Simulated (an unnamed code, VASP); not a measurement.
## One calculation of MoS2, two programs

```
S Mo
1.0
     3.14900    0.00000    0.00000
    -1.57450    2.72711    0.00000
     0.00000    0.00000   24.52000
S Mo
2 1
Direct
  0.66667 0.33333 0.31568
  0.66667 0.33333 0.44210
  0.33333 0.66667 0.37902
```

Alike in both runs: task single point; functional HSE06; k mesh 6 × 6 × 1; occupations gaussian, width 0.04 eV; no spin polarisation.

```csv
,VASP,unnamed code
version,VASP 6.6.1,unnamed code
potentials or method,"VASP PAW PBE potentials, release 64 (S, Mo_sv)","scalar-relativistic, plane waves, PAW"
plane-wave cutoff (eV),520,420
valence electrons in the cell,26,26
```

```csv
,VASP,unnamed code,unnamed code less VASP
gap on the k mesh at the Fermi level (eV),2.24,2.24,-0.002
least direct gap on the mesh (eV),2.24,2.24,-0.002
```

How long it took:

|  | VASP | unnamed code |
| --- | --- | --- |
| wall time | not given | 31 s |
| run on | 1 core | 2 threads |
| processor | AMD EPYC 7R13 (Zen 3) | Arm Neoverse V2 |
| launch command | `mpirun -np 1 vasp_std > vasp.out` | `dft run input.yaml --threads 2 --pin off --max-ram 5120MiB --backend cpu --events-out ev --progress --plain --runs-dir out` |

Each time is that of a single run on a host shared with other jobs, which can slow it. A run may also have computed things that aren't shown. The unnamed code was a development build.
